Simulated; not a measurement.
Computed with DFT PBE, scalar-relativistic, plane waves, PAW. Settings: cutoff 420 eV, Γ-centred meshes spaced at most about 0.3 Å⁻¹, and about 0.25 Å⁻¹ or finer for metals (2π included), Gaussian smearing. No spin polarisation in the final relaxations.

Each of these unrelaxed guesses is relaxed in cell and atoms within its symmetry. A guess keeps its type if space group and coordination stay and the shape of the cell changes little (axis ratios within about 15 %, angles within 6°); the volume may change.

1. MoRu2

```
CELL_PARAMETERS angstrom
0.00000 3.77058 3.77058
3.77058 0.00000 3.77058
3.77058 3.77058 0.00000
ATOMIC_POSITIONS crystal
Mo 0.25000 0.25000 0.25000
Mo 0.00000 0.00000 0.00000
Ru 0.62500 0.62500 0.62500
Ru 0.62500 0.62500 0.12500
Ru 0.62500 0.12500 0.62500
Ru 0.12500 0.62500 0.62500
```

2. Si4C

```
CELL_PARAMETERS angstrom
2.78008 0.00000 0.00000
-1.39004 2.40762 0.00000
0.00000 0.00000 21.99141
ATOMIC_POSITIONS crystal
Si 0.33333 0.66667 0.85000
Si 0.33333 0.66667 0.05000
Si 0.33333 0.66667 0.25000
Si 0.33333 0.66667 0.45000
Si 0.66667 0.33333 0.75000
Si 0.66667 0.33333 0.95000
Si 0.66667 0.33333 0.15000
Si 0.66667 0.33333 0.55000
C 0.33333 0.66667 0.65000
C 0.66667 0.33333 0.35000
```

Question: Which guesses survive the relaxation?

Answer: Guess 1 keeps its type.

```csv
guess,kept,start group,end group,V start (Å³/atom),V end,"b/a and c/a, end over start",nearest neighbours start,nearest neighbours end
1,yes,Fd-3m,Fd-3m,17.9,15.0,"1.00, 1.00","Mo 16, Ru 6","Mo 16, Ru 6"
2,no,P-3m1,P-3m1,14.7,15.7,"1.00, 0.96","C 12, Si 12","C 6, Si 3/4/12"
```

Neighbours count within 15 % of an atom's shortest distance; end groups are read at 0.02 Å (0.05 Å in metals).

Weakly bound directions are ill-defined at this level, which has no dispersion term (Si4C P-3m1). Cells relaxed within their symmetry can be saddle points.

In counts of neighbours, a slash parts the counts of unlike sites.

Time and hardware: of two of the runs behind this (PBE cell relaxation; inputs of 6 to 10 atoms), the shorter needed 62 s of wall time and the longer 2.2 min, on one thread of Intel Xeon Platinum 8259CL (Skylake/Cascade Lake) or Intel Xeon Platinum 8488C (Sapphire Rapids). Launch command: `dft run input.yaml --threads 1 --pin off --max-ram 2560MiB --backend cpu --events-out ev --progress --plain --runs-dir out`. The hosts were shared, so the times are rough. The program was a development build.
